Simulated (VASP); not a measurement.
# AlFe in VASP: work function with PBE

Aim: the work function of AlFe with PBE.

Program: VASP 6.6.1. These are calculated values, not measurements. Logs are shortened: lines on timing, memory, paths and dates and some standing lists are left out, and cuts for length are marked.

### 1 The slab as given

The cell holds a slab with vacuum, 4 atoms: a = 2.868 Å, b = 4.056 Å, c = 16.028 Å, α = 90.00°, β = 90.00°, γ = 90.00°.

The cell was built by a generator and needn't be a form met in nature.

### 2 Work function, PBE

The input, INCAR:

```
ALGO = Normal
DIPOL = 0.5 0.5 0.500
EDIFF = 1E-6
ENCUT = 520
GGA = PE
IDIPOL = 3
ISIF = 2
ISMEAR = 1
KPAR = 2
LASPH = True
LCHARG = True
LDIPOL = True
LREAL = False
LVACPOTAV = True
LVHAR = True
LWAVE = False
NELM = 120
PREC = Accurate
SIGMA = 0.1
```

The input, KPOINTS:

```
k-points
0
Gamma
  13 10 1
```

The input, POSCAR:

```
AlFe                                    
1.0
    2.8682400000      0.0000000000      0.0000000000
    0.0000000000      4.0563038900      0.0000000000
    0.0000000000      0.0000000000     16.0281688600
  Fe              Al            
     2     2
Direct
     0.0000000000000000    0.0000000000000000    0.4580896850176199
     0.0000000000000000    0.5000000000000000    0.5419103149823802
     0.5000000000000000    0.5000000000000000    0.4146927944725095
     0.5000000000000000    0.0000000000000000    0.5853072055274907
```

Potentials or basis: VASP PAW PBE potentials, release 64 (Fe, Al).

Run with:

```console
cat potpaw_PBE.64/Fe/POTCAR potpaw_PBE.64/Al/POTCAR > POTCAR
mpirun -np 2 vasp_std > vasp.out
```

OUTCAR:

```text
EDIFF = 1E-6
   ENCUT = 520
   GGA = PE
   ISIF = 2
   ISMEAR = 1
   LASPH = True
   LREAL = False
   NELM = 120
   PREC = Accurate

 ion  position               nearest neighbor table
   1  0.000  0.000  0.458-   2 2.43   2 2.43   4 2.49   4 2.49   3 2.58   3 2.58   3 2.58   3 2.58

   2  0.000  0.500  0.542-   1 2.43   1 2.43   3 2.49   3 2.49   4 2.58   4 2.58   4 2.58   4 2.58

   3  0.500  0.500  0.415-   2 2.49   2 2.49   1 2.58   1 2.58   1 2.58   1 2.58
   4  0.500  0.000  0.585-   1 2.49   1 2.49   2 2.58   2 2.58   2 2.58   2 2.58

  LATTYP: Found a simple orthorhombic cell.
 ALAT       =     2.8682400000
 B/A-ratio  =     1.4142135560
 C/A-ratio  =     5.5881547081

  Lattice vectors:

 A1 = (   2.8682400000,   0.0000000000,   0.0000000000)
 A2 = (   0.0000000000,   4.0563038900,   0.0000000000)
 A3 = (   0.0000000000,   0.0000000000,  16.0281688600)

Analysis of symmetry for initial positions (statically):
=====================================================================
 Subroutine PRICEL returns:
 Original cell was already a primitive cell.

 Routine SETGRP: Setting up the symmetry group for a
 simple orthorhombic supercell.

 Subroutine GETGRP returns: Found  8 space group operations
 (whereof  4 operations were pure point group operations)
 out of a pool of  8 trial point group operations.

The static configuration has the point symmetry C_2v.
 The point group associated with its full space group is D_2h.

Analysis of symmetry for dynamics (positions and initial velocities):
=====================================================================
 Subroutine PRICEL returns:
 Original cell was already a primitive cell.

 Routine SETGRP: Setting up the symmetry group for a
 simple orthorhombic supercell.

 Subroutine GETGRP returns: Found  8 space group operations
 (whereof  4 operations were pure point group operations)
 out of a pool of  8 trial point group operations.

The dynamic configuration has the point symmetry C_2v.
 The point group associated with its full space group is D_2h.

 Subroutine INISYM returns: Found  8 space group operations
 (whereof  4 operations are pure point group operations),
 and found     1 'primitive' translations

----------------------------------------------------------------------------------------

                                     Primitive cell

  volume of cell :     186.4790

  direct lattice vectors                    reciprocal lattice vectors
     2.868240000  0.000000000  0.000000000     0.348645859  0.000000000  0.000000000
     0.000000000  4.056303890  0.000000000     0.000000000  0.246529853  0.000000000
     0.000000000  0.000000000 16.028168860     0.000000000  0.000000000  0.062390159

  length of vectors
     2.868240000  4.056303890 16.028168860     0.348645859  0.246529853  0.062390159

  position of ions in fractional coordinates (direct lattice)
     0.000000000  0.000000000  0.458089685
     0.000000000  0.500000000  0.541910315
     0.500000000  0.500000000  0.414692794
     0.500000000  0.000000000  0.585307206

  ion indices of the primitive-cell ions
   primitive index   ion index
                 1           1
                 2           2
                 3           3
                 4           4

----------------------------------------------------------------------------------------

 KPOINTS: k-points

Automatic generation of k-mesh.
 Grid dimensions read from file:
 generate k-points for:   13   10    1

 Generating k-lattice:

  Cartesian coordinates                     Fractional coordinates (reciprocal lattice)
     0.026818912  0.000000000  0.000000000     0.076923077  0.000000000  0.000000000
     0.000000000  0.024652985  0.000000000     0.000000000  0.100000000  0.000000000
     0.000000000  0.000000000  0.062390159     0.000000000  0.000000000  1.000000000

  Length of vectors
     0.026818912  0.024652985  0.062390159

  Shift w.r.t. Gamma in fractional coordinates (k-lattice)
     0.000000000  0.000000000  0.000000000

 Subroutine IBZKPT returns following result:
 ===========================================

 Found     42 irreducible k-points:

 Following reciprocal coordinates:
            Coordinates               Weight
  0.000000  0.000000  0.000000      1.000000
  0.076923  0.000000  0.000000      2.000000
  0.153846  0.000000  0.000000      2.000000
  0.230769  0.000000  0.000000      2.000000
  0.307692  0.000000  0.000000      2.000000
  0.384615  0.000000  0.000000      2.000000
[... 16 lines left out ...]
  0.076923  0.300000  0.000000      4.000000
  0.153846  0.300000  0.000000      4.000000
 [... further k-points ...]
   k-points           NKPTS =     42   k-points in BZ     NKDIM =     42   number of bands    NBANDS=     15
   number of dos      NEDOS =    301   number of ions     NIONS =      4
   total plane-waves  NPLWV =  86400
   dimension x,y,z NGX =    24 NGY =   30 NGZ =  120
   dimension x,y,z NGXF=    48 NGYF=   60 NGZF=  240
   ions per type =               2   2
   NGX,Y,Z   is equivalent  to a cutoff of  13.91, 12.30, 12.45 a.u.
   NGXF,Y,Z  is equivalent  to a cutoff of  27.82, 24.59, 24.89 a.u.
 SYSTEM =  unknown system
   PREC   = accura    normal or accurate (medium, high low for compatibility)
   ISTART =      0    job   : 0-new  1-cont  2-samecut
   ICHARG =      2    charge: 1-file 2-atom 10-const
   ISPIN  =      1    spin polarized calculation?
   LNONCOLLINEAR =      F non collinear calculations
   LSORBIT =      F    spin-orbit coupling
   LASPH  =      T    aspherical Exc in radial PAW
   ENCUT  =  520.0 eV  38.22 Ry    6.18 a.u.   5.33  7.54 29.80*2*pi/ulx,y,z
   NELM   =    120;   NELMIN=  2; NELMDL= -5     # of ELM steps
   EDIFF  = 0.1E-05   stopping-criterion for ELM
   LREAL  =      F    real-space projection
   EDIFFG = 0.1E-04   stopping-criterion for IOM
   NSW    =      0    number of steps for IOM
   IBRION =     -1    ionic relax: 0-MD 1-quasi-New 2-CG
   NFREE  =      0    steps in history (QN), initial steepest desc. (CG)
   ISIF   =      2    stress and relaxation
   ISYM   =      2    0-nonsym 1-usesym 2-fastsym
   POTIM  = 0.5000    time-step for ionic-motion
   TEBEG  =    0.0;   TEEND  =   0.0 temperature during run
   PSTRESS=    0.0 pullay stress
   NELECT =      22.0000    total number of electrons
   NUPDOWN=      -1.0000    fix difference up-down
   EMIN   =  10.00;   EMAX   =-10.00  energy-range for DOS
   EFERMI =   0.00;   METHOD = LEGACY
   ISMEAR =     1;   SIGMA  =   0.10  broadening in eV -4-tet -1-fermi 0-gaus
   EFERMI_NEDOS =   21; number of points for ismear=-14 and -15
   IALGO  =     38    algorithm
   IMIX   =      4    mixing-type and parameters
     AMIX     =   0.40;   BMIX     =  1.00
     AMIX_MAG =   1.60;   BMIX_MAG =  1.00
  volume/ion in A,a.u.               =      46.62       314.61
  Fermi-wavevector in a.u.,A,eV,Ry     =   0.802920  1.517299  8.771417  0.644681
  Thomas-Fermi vector in A             =   1.910689
   LORBIT       =      0    0 simple, 1 ext, 2 COOP (PROOUT), +10 PAW based schemes
   GGA     = PE    functional components
   LHFCALC =     F    Hartree Fock is set to
   AEXX    =    0.0000 exact exchange contribution
   IVDW    =     0    specifies the selected vdW correction
   LEPSILON=     F    determine dielectric tensor
   LRPA    =     F    only Hartree local field effects (RPA)
 non-spin polarized calculation
 Methfessel and Paxton  Order N= 1 SIGMA  =   0.10
  energy-cutoff  :      520.00
  volume of cell :      186.48
 maximum number of plane-waves:      5059
 NGX is ok and might be reduce to    24
   NGX = 11   NGY = 15   NGZ = 59

 number of electron      22.0000001 magnetization

 dipolmoment           0.000000      0.000000     -0.000000 electrons x Angstroem

 Free energy of the ion-electron system (eV)
  ---------------------------------------------------
  ext. energy  EPLUGINS =         0.00000000
  ---------------------------------------------------
  free energy    TOTEN  =       -21.96011330 eV

  energy without entropy =      -21.95937369  energy(sigma->0) =      -21.95986676

 E-fermi :  -1.0905     XC(G=0):  -4.5031

 val. band max:       -1.0976712455   @ k =   0.0769   0.2000   0.0000
 cond. band min:      -1.0890916620   @ k =   0.1538   0.3000   0.0000
 fundamental gap:      0.0085795835
 Fermi energy:        -1.0905125683

 k-point     1 :       0.0000    0.0000    0.0000
  band No.  band energies     occupation
      1      -9.7994      2.00000
      2      -7.2498      2.00000
      3      -3.5474      2.00000
      4      -3.5352      2.00000
      5      -3.0086      2.00000
      6      -2.6618      2.00000
      7      -2.3665      2.00000
      8      -2.2089      2.00000
      9      -1.9850      2.00000
     10      -1.5181      2.00000
     11      -1.2819      2.02089
     12      -1.1744      1.99872
     13      -0.8923     -0.01692
     14      -0.6850     -0.00000
     15       1.9218      0.00000

 k-point     2 :       0.0769    0.0000    0.0000
  band No.  band energies     occupation
      1      -9.6898      2.00000
      2      -7.1609      2.00000
      3      -3.5047      2.00000
      4      -3.4812      2.00000
      5      -3.0340      2.00000
      6      -2.6475      2.00000
      7      -2.2937      2.00000
      8      -2.2528      2.00000
      9      -2.1894      2.00000
     10      -1.5335      2.00000
     11      -1.3412      2.00225
     12      -0.9276     -0.04346
     13      -0.7878     -0.00016
     14      -0.6503     -0.00000
     15       2.0144      0.00000
[... 365 lines left out ...]
      3      -4.8279      2.00000
      4      -3.9876      2.00000
      5      -2.9202      2.00000
      6      -2.7985      2.00000
      7      -2.3602      2.00000
      8      -2.0846      2.00000
      9      -2.0543      2.00000
     10      -1.5161      2.00000
     11      -1.3117      2.00761
     12      -1.0709      0.67440
     13      -1.0344      0.19677
     14      -0.8371     -0.00199
     15       0.6397     -0.00000

 k-point    24 :       0.1538    0.3000    0.0000
  band No.  band energies     occupation
      1      -8.5670      2.00000
      2      -6.6174      2.00000
      3      -4.5970      2.00000
      4      -3.7531      2.00000
      5      -2.9461      2.00000
      6      -2.8159      2.00000
      7      -2.3838      2.00000
      8      -2.3590      2.00000
      9      -1.9684      2.00000
     10      -1.5585      2.00000
     11      -1.1755      2.00327
     12      -1.0891      0.97595
     13      -0.9334     -0.04882
     14      -0.5370     -0.00000
     15       0.7712     -0.00000

 [... further k-points ...]
[... 5 lines left out ...]
  --------------------------------------------------------------------------------------
  -------------------------------------------------------------------------------------
  Total       -6.3712820     -5.7490881      0.0087865      0.0000000      0.0000000      0.0000000
  in kB      -54.7403450    -49.3946221      0.0754914      0.0000000      0.0000000      0.0000000
  external PRESSURE =     -34.6864919 kB  Pullay stress =       0.0000000 kB

 VOLUME and BASIS-vectors are now :
 -----------------------------------------------------------------------------
  energy-cutoff  :      520.00
  volume of cell :      186.48
      direct lattice vectors                 reciprocal lattice vectors
     2.868240000  0.000000000  0.000000000     0.348645859  0.000000000  0.000000000
     0.000000000  4.056303890  0.000000000     0.000000000  0.246529853  0.000000000
     0.000000000  0.000000000 16.028168860     0.000000000  0.000000000  0.062390159

 POSITION                                       TOTAL-FORCE (eV/Angst)
 -----------------------------------------------------------------------------------
      0.00000      0.00000      7.34234         0.000000      0.000000      0.006185
      0.00000      2.02815      8.68583         0.000000      0.000000     -0.006185
      1.43412      2.02815      6.64677         0.000000      0.000000     -0.007186
      1.43412      0.00000      9.38140         0.000000      0.000000      0.007186
 -----------------------------------------------------------------------------------
    total drift:                                0.000000      0.000000     -0.000000

  FREE ENERGIE OF THE ION-ELECTRON SYSTEM (eV)
  ---------------------------------------------------
  free  energy   TOTEN  =       -21.9601132970 eV

  energy  without entropy=      -21.9593736893  energy(sigma->0) =      -21.95986676

 vacuum level on the upper side and lower side of the slab         3.384         3.384
```

Run time: 2.1 min. Hardware: 2 MPI ranks of Intel Xeon Platinum 8375C at 2.90GHz (Ice Lake), shared host; peak memory 0.33 GiB.

Results:

```yaml
Free_energy: -21.9601 eV
Largest_force: 0.007 eV/Å
Band_gap_on_the_k_mesh: none (metal or under the smearing width)
Work_function_of_the_upper_face: 4.47 eV
Work_function_of_the_lower_face: 4.47 eV
```

Forces on the atoms (eV/Å):
```
Fe   0.000  0.000  0.006
Fe   0.000  0.000 -0.006
Al   0.000  0.000 -0.007
Al   0.000  0.000  0.007
```

Levels at points of the mesh, in eV from the Fermi level:
```tsv
k point	band 9	band 10	band 11	band 12	band 13	band 14
(0.00, 0.00, 0.00)	-0.89	-0.43	-0.19	-0.08	0.20	0.41
(0.00, 0.50, 0.00)	-0.75	-0.75	-0.19	-0.19	0.18	0.18
```

Spin polarisation is off, so any magnetic state and its effect on volume and gap are missing.
